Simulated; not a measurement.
NaFeO2-type KCmO2, explained

Method: PBE+U (U_eff = 4 eV on Cm 5f) with spin–orbit coupling; two-component spinors; PAW, 420 eV, 8×8×8 k-mesh, Gaussian smearing of 0.05 eV; PAW files: the program's generated set soft_2.

This is a trial structure made by placing the elements on a prototype's sites, so it needn't be the stable form.

The relaxed structure (symmetry read at 0.01 Å). It takes space group R-3m (No. 166, trigonal). The conventional cell has a = 3.613 Å, b = 3.613 Å, c = 18.944 Å, α = 90.00°, β = 90.00°, γ = 120.00°. K (site symmetry -3m) is surrounded by 6 O at 2.85 Å. Cm (site symmetry -3m) is surrounded by 6 O at 2.41 Å. O (site symmetry 3m) is surrounded by 3 Cm at 2.41 Å. (Shells end 15 % past the nearest neighbour.)

Should it be a metal or an insulator?

Formal charges K⁺, Cm³⁺, O²⁻ leave Cm³⁺ with an open 5f⁷ shell. A part-filled shell gives a gap only if something splits it: here on each such atom exchange fills one spin channel and leaves the other empty, so the half-filled shell acts almost as a closed one, and the gap is 2.18 eV.

What kind of gap is it?

It is direct, 2.18 eV. Within 0.6 eV of the edges the projected states are 68 % O 2p at the top of the valence band and 31 % K 4s at the bottom of the conduction band. The conduction edge mixes several shells, so no single label fits the gap.

What moment should the f shell carry?

Hund's first rule gives Cm³⁺ with 7 f electrons 7 unpaired spins, a spin moment of 7 μB; the run has 5.94 μB on Cm (Gaussian weights of 0.5 Å) and 7.11 f electrons on orthogonalised orbitals. The shortfall comes from mixing of f with neighbours' states, from spin–orbit coupling, which mixes the spin channels, and from the narrow weights.

How strong is spin–orbit coupling in the f shell?

Of the 7.11 f electrons on Cm, 3.87 have j = 5/2 and 3.24 have j = 7/2, a share of 54 % in j = 5/2. Without spin–orbit coupling the share would be 6/14 = 43 %, in the jj limit 84 %, so the shell stands 28 % of the way to jj coupling; exchange, which aligns spins across both levels, holds it back.

What fixes the bond lengths?

Shannon's ionic radii give a check on the bond lengths: K⁺ with 6 neighbours 1.38 Å + O²⁻ 1.40 Å = 2.78 Å against a computed mean of 2.85 Å; Cm³⁺ with 6 neighbours 0.97 Å + O²⁻ 1.40 Å = 2.37 Å against a computed mean of 2.41 Å. Sums and bonds agree within 3 %, so ion sizes set the bond lengths.

All results together:

- Volume: 17.85 Å³/atom
- Band gap: 2.18 eV
- Smallest direct gap: 2.18 eV
- Magnetic state: ferromagnetic (the only order tried)
- Site spin moments: Cm 5.94; O 0.13 μB
- Spin moment of the cell: 6.69 μB
- Orbital moment: On the Cm 5f shell the spin moment is 6.56 μB and the orbital moment 0.16 μB, parallel to it, 6.72 μB net (projected on atomic orbitals, along the moments' axis)
- f electrons (orthogonalised atomic orbitals): Cm 7.11

Spin axis [001] (Cartesian).

With a Hubbard U or exact exchange the result depends on the state in which the open shell ends, and a lower one can't be excluded. Site moments are of spin, integrated over Gaussian weights of 0.5 Å, which gives about a tenth less on f atoms than spheres do. No antiparallel order was tried.

Time and hardware: a run of the calculation behind this (4 atoms in its input, 2 SCF iterations) needed 74 s (wall time) on 4 threads of Intel Xeon Platinum 8488C (Sapphire Rapids), with a peak memory of 2.3 GiB. Launch command: `dft run input.yaml --threads 4 --pin off --max-ram 6144MiB --backend cpu --events-out ev --progress --plain --runs-dir out`. The host was shared with other jobs. The program was a development build.
